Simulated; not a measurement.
## Levels of theory for InGaN2 (ordering on wurtzite)

All numbers come from a PAW code. Simulation only: non-magnetic, and no claim that this is the phase found in nature.

InGaN2, ordered on the wurtzite lattice (Pmc2_1) with 8 atoms a cell, relaxed with r2SCAN. The symmetry is Pmc2_1 (No. 26, orthorhombic); a = 3.344 Å, b = 5.855 Å, c = 5.452 Å in the conventional setting, 13.34 Å³ an atom. Around Ga lie 4 N at 1.94–1.98 Å; around In lie 4 N at 2.13–2.17 Å; around N lie 2 Ga at 1.94–1.95 Å and 2 In at 2.13 Å; around N lie 2 Ga at 1.98 Å and 2 In at 2.17 Å.

```
CELL_PARAMETERS angstrom
3.34430 0.00000 0.00000
0.00000 5.85502 0.00000
0.00000 0.00000 5.45179
ATOMIC_POSITIONS crystal
Ga 0.00000 0.33934 0.00082
In 0.50000 0.82635 0.00180
In 0.50000 0.17365 0.50180
Ga 0.00000 0.66066 0.50082
N 0.00000 0.35722 0.64414
N 0.50000 0.81615 0.60324
N 0.50000 0.18385 0.10324
N 0.00000 0.64278 0.14414
```

Relaxed lattice by functional, symmetry kept:

| functional | k mesh | a (Å) | b (Å) | c (Å) | volume (Å³/atom) |
| --- | --- | --- | --- | --- | --- |
| PBE | 8×4×4 | 3.380 | 5.913 | 5.513 | 13.77 |
| r2SCAN | 8×4×4 | 3.344 | 5.855 | 5.452 | 13.34 |

Gaps on the r2SCAN cell, each the least over its mesh and the special points:
```json
{"level": "PBE", "k mesh": "8×4×6", "gap (eV)": "0.53", "kind": "direct", "edges": "Γ", "least direct gap (eV)": "0.53"}
{"level": "PBE+SOC", "k mesh": "8×4×6", "gap (eV)": "0.53", "kind": "direct", "edges": "Γ", "least direct gap (eV)": "0.53"}
{"level": "r2SCAN", "k mesh": "8×4×6", "gap (eV)": "0.85", "kind": "direct", "edges": "Γ", "least direct gap (eV)": "0.85"}
{"level": "HSE06", "k mesh": "4×4×4", "gap (eV)": "1.61", "kind": "direct", "edges": "Γ", "least direct gap (eV)": "1.61"}
{"level": "PBE0", "k mesh": "4×4×4", "gap (eV)": "2.27", "kind": "direct", "edges": "Γ", "least direct gap (eV)": "2.27"}
```
PBE, PBE+SOC: smearing of 0.02 eV; the others have fixed occupations.
Wave cutoffs: 420 eV, 500 eV (r2SCAN).

With HSE06 the gap is 1.61 eV and direct, at Γ. Spin-orbit coupling changes the PBE gap by +0.002 eV, to 0.53 eV.

r2SCAN covers 30 % of the step from PBE to HSE06, while HSE06 needs about 8 times r2SCAN's rough cost (on a coarser mesh). Spin-orbit coupling moves the least or the direct gap by up to 0.01 eV, so it can be left out where a tenth of an eV counts. All these functionals give a gap of the same kind, direct.

r2SCAN (ground state on 6×4×4): The clamped-ion dielectric constant comes out as 6.66, 6.70 and 6.79 along x, y and z. Born charges, averaged over directions: Ga +2.74, In +2.88, N -2.82 to -2.80 e.

Only the levels marked +SOC include spin-orbit coupling.

Cost: 8 timed runs behind this (inputs of 8 atoms) took 6 s to 2.9 min of wall time each (median 26 s), on 4 threads of Intel Xeon 6975P-C (Granite Rapids). Of these: PBE band structure, 6 s; r2SCAN single point, 8.2 s; PBE relaxation, 23 s; r2SCAN relaxation, 25 s; HSE06 single point, 69 s; PBE0 single point, 73 s. Launch command: `dft run input.yaml --threads 4 --pin off --max-ram 6451MiB --backend cpu --events-out ev --progress --plain --runs-dir out`. This isn't a like-for-like benchmark. The hosts were shared, so the times are rough. The program was a development build.
